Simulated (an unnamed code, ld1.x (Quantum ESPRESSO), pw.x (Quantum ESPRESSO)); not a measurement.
## pw.x on bcc Tc: one setting changed

Potential: PAW, ld1.x (Quantum ESPRESSO) 7.5, PBEsol; core [Ar] 3d10, reference 4s2 4p6 4d5 5s2 5p0; waves: 4s (bound): rcut 1.35, rcutus 1.60 bohr; 5s (bound): rcut 1.35, rcutus 1.60 bohr; 4p (bound): rcut 1.65, rcutus 2.10 bohr; 5p (bound, empty): rcut 1.65, rcutus 2.10 bohr; 4d (bound): rcut 1.55, rcutus 2.15 bohr; 4d channel at 0.65 Ry: rcut 1.55, rcutus 2.15 bohr; local part: all-electron potential smoothed inside 1.95 bohr (lloc = -2); core correction: Bessel-smoothed model core, default radius (core density twice the valence density); augmentation: BESSEL, radius 1.10 bohr.

The reference run (k-mesh 15³, cutoffs 55/440 Ry, Fermi–Dirac 0.01 Ry, mixing_beta 0.4, conv_thr 1e-9, no spin) gives 3.01 GPa at 14.204 Å³/atom, where all-electron LAPW gives 0.02 GPa. This run, with its own iteration cap, changes degauss to 1e-05, a wrong or extreme entry chosen on purpose.

```
&control
  calculation='scf', prefix='x', pseudo_dir='./', outdir='./tmp', tstress=.true., disk_io='none'
/
&system
  ibrav=0, nat=1, ntyp=1, ecutwfc=55, ecutrho=440, nbnd=15,
  occupations='smearing', smearing='fd', degauss=1e-05
/
&electrons
  conv_thr=1e-09, mixing_beta=0.4, electron_maxstep=70
/
ATOMIC_SPECIES
Tc 1.0 Tc.UPF
CELL_PARAMETERS angstrom
  -1.52563353 1.52563353 1.52563353
  1.52563353 -1.52563353 1.52563353
  1.52563353 1.52563353 -1.52563353
ATOMIC_POSITIONS crystal
Tc 0.0000 0.0000 0.0000
K_POINTS automatic
15 15 15 0 0 0
```

```bash
pw.x < Tc.scf.in > Tc.scf.out
```

How does the run end?

It converges in 11 iterations; the free energy moves by +46.3 meV/atom and the pressure by -0.61 GPa. With next to no smearing the run approaches the zero-width result on this mesh, which converges more slowly with k-points.

```
Message from routine setup:
     using ibrav=0 with symmetry is DISCOURAGED, use correct ibrav instead
     lattice parameter (alat)  =       4.9936  a.u.
     unit-cell volume          =      95.8533 (a.u.)^3
     number of electrons       =        15.00
     number of Kohn-Sham states=           15
     kinetic-energy cutoff     =      55.0000  Ry
     charge density cutoff     =     440.0000  Ry
     scf convergence threshold =      1.0E-09
     Exchange-correlation= SLA  PW   PSX  PSC
     number of k points=   120  Fermi-Dirac smearing, width (Ry)=  0.0000
     iteration #  1     ecut=    55.00 Ry     beta= 0.40
     total energy              =    -391.79082112 Ry
     estimated scf accuracy    <       0.19321435 Ry
     iteration #  2     ecut=    55.00 Ry     beta= 0.40
     total energy              =    -391.79459012 Ry
     estimated scf accuracy    <       0.04283130 Ry
     iteration #  3     ecut=    55.00 Ry     beta= 0.40
     total energy              =    -391.79599711 Ry
     estimated scf accuracy    <       0.00167172 Ry
     [... 5 iterations left out ...]
     iteration #  9     ecut=    55.00 Ry     beta= 0.40
     total energy              =    -391.79632138 Ry
     estimated scf accuracy    <       0.00000021 Ry
     iteration # 10     ecut=    55.00 Ry     beta= 0.40
     total energy              =    -391.79632137 Ry
     estimated scf accuracy    <       0.00000003 Ry
     iteration # 11     ecut=    55.00 Ry     beta= 0.40
     the Fermi energy is    22.3666 ev
!    total energy              =    -391.79632138 Ry
     estimated scf accuracy    <          7.1E-10 Ry
     smearing contrib. (-TS)   =      -0.00000010 Ry
     The total energy is F=E-TS. E is the sum of the following terms:
     one-electron contribution =     -18.63130311 Ry
     hartree contribution      =      28.57572961 Ry
     xc contribution           =     -90.17124999 Ry
     ewald contribution        =    -142.00817496 Ry
     one-center paw contrib.   =    -169.56132282 Ry
     convergence has been achieved in  11 iterations
          total   stress  (Ry/bohr**3)                   (kbar)     P=       24.00
     Message from routine punch:
     Nothing written, as per user request (disk_io='none')
```

The run took about 13 s on one core of a shared host (Intel(R) Xeon(R) 6975P-C, 192 threads, 378 GiB, load 85).
